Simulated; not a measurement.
An input:

```yaml
crystal:
  lattice:
    - [0.0, 2.4494676805, 2.4494676805]
    - [2.4494676805, 0.0, 2.4494676805]
    - [2.4494676805, 2.4494676805, 0.0]
  atoms:
    - { symbol: Be, position: [0.125, 0.125, 0.125] }
    - { symbol: Be, position: [0.875, 0.875, 0.875] }
hamiltonian:
  xc: pbe
  pseudopotentials:
    kind: paw
    paw:
      Be: "pseudopotentials/Be.paw"
basis:
  ecutwfc: 420
  fft_grid_basis: typed
kpoints:
  mp_grid: { grid: [13, 13, 13], shift: [0, 0, 0] }
magnetization:
  spin_polarized: false
scf:
  occupations: { method: fermi_dirac, width: 0.1 }
  lower_state_search: "off"
output:
  stress: true
```

Terminal output

```
Engine: dft, x86_64-unknown-linux-gnu
Pseudopotentials: kind: paw
Pseudopotential: Be, paw, valence charge 2, recommended cutoff 420 eV (normal) 
Functional definition: PBE
  parameter kappa = 0.804
  parameter beta = 0.06672455060314922
  exchange = pbe_x(kappa = kappa, mu = beta*pi^2/3)
  correlation = pbe_c(beta = beta)
Crystal: 2 atoms, lattice volume = 29.393 Å³
Basis set: ecut = 420 eV, 561 PW (Γ)
Bands: 6, of which v1, the nominal top of the filled ones, is band 2 counted from 1 (1 counted from 0)
Symmetry: 48 space group operations
Space group: Fd-3m (ITA 227), of the structure as read, at distance tolerance 3.1e-5 Å
k-points: 84 of 2197
Non-local potential: Be, projectors of the file, l = 0: 2, l = 1: 2, l = 2: 1
PAW form: soft (Blöchl's): semilocal exchange-correlation on the pseudo side does not see the compensation charge
PAW one-centre angular grid: Be, 110 points (default); XC on 64 Gauss nodes
Initial density: superposition of atomic densities (neutral atoms: chi_scale 0, normalization atom), corrected by the library's trained network
Initial wavefunctions: pseudopotential atomic-orbital guess
Functional: x = pbe(κ = 0.804, μ = 0.2195149727645171), c = pbe(β = 0.06672455060314922)
SCF iter   1: F=—  HF=-182.270344 eV  |F-HF|=—  |Δ(HF+E_count)|=         —  Δρ=2.13e-3  dr2=7.10e-4  ethr=1.77e-3  ⟨swp⟩=5.4  Hψ=4627  notcnv=0
SCF iter   2: F=—  HF=-182.271624 eV  |F-HF|=—  |Δ(HF+E_count)|=   1.28e-3  Δρ=1.14e-3  dr2=2.08e-4  ethr=1.78e-5  ⟨swp⟩=2.0  Hψ=1328  notcnv=0
SCF iter   3: F=—  HF=-182.272135 eV  |F-HF|=—  |Δ(HF+E_count)|=   5.12e-4  Δρ=1.94e-5  dr2=1.40e-7  ethr=5.19e-6  ⟨swp⟩=2.0  Hψ=661  notcnv=0
SCF iter   4: F=—  HF=-182.272135 eV  |F-HF|=—  |Δ(HF+E_count)|=   1.45e-8  Δρ=4.33e-6  dr2=3.32e-9  ethr=3.49e-9  ⟨swp⟩=2.4  Hψ=698  notcnv=0
iter 5 did not close the SCF: its close was put off for the readings that it lacked (scf_convergence_deferred on its scf_iter line)
SCF iter   5: F=-182.272135 eV  HF=-182.272135 eV  |F-HF|=2.00e-11  |Δ(HF+E_count)|=   7.82e-9  Δρ=2.42e-7  dr2=9.21e-12  ethr=8.30e-11  ⟨swp⟩=2.0  Hψ=663  notcnv=0
SCF iter   6: F=-182.272135 eV  HF=-182.272135 eV  |F-HF|=2.84e-14  |Δ(HF+E_count)|=  2.04e-11  Δρ=1.09e-8  dr2=1.17e-14  ethr=1.00e-12  ⟨swp⟩=1.0  Hψ=1409  notcnv=0
SCF 1 converged in 6 iterations: F = -182.272135 eV  dr2 = 1.17e-14
SCF converged after 6 iterations
Free energy (F): -182.272135 eV
Harris-Foulkes:  -182.272135 eV  (|F-HF|=2.84e-14)
Internal energy: -182.243719 eV  (E = F + TS)
E sigma→0 (E₀):  -182.257927 eV
Entropy (-TS):   -0.028417 eV (-14.208 meV/atom)
Fermi energy:    2.358941 eV
--- Per-component energies (eV) ---
  E_band       = -1.740749
  E_kinetic    = 31.888398
  E_local      = -9.567316  (includes V_loc(G=0)·N_el)
  E_nonlocal   = 11.551017
  E_hartree    = 1.581365
  E_xc         = -35.022998
  E_vxc        = -35.685808  (∫ρ·V_xc dr)
  E_paw        = -119.339622  (= ΣΔE_a)
  E_vpaw       = -3.089770  (= ΣTr[D̂ρ^β])
  E_aug_tail   = -0.000001  (compensation charges beyond the density's cutoff)
  E_ewald      = -63.334563
  E_smearing   = -0.028417  (= −TS)
  E_closure    = 0.000000  (closes the sum)
  Σ components = -182.272135   (vs F -182.272135, Δ=0.00e0)
--- Stress (GPa, compression-positive) ---
       -0.042699      -0.000000      -0.000000
       -0.000000      -0.042699       0.000000
        0.000000      -0.000000      -0.042699
  P = ⅓ Tr σ = -0.0427 GPa (-0.427 kbar)
```

Launched by

```sh
dft run input.yaml --threads 1 --pin off --max-ram 3584MiB --backend cpu --events-out ev --progress --plain --runs-dir out
```

On 1 thread of Intel(R) Xeon(R) Platinum 8259CL CPU @ 2.50GHz (Skylake/Cascade Lake) (shared host) this took about 2 s of wall time and 1.8 s of CPU time.
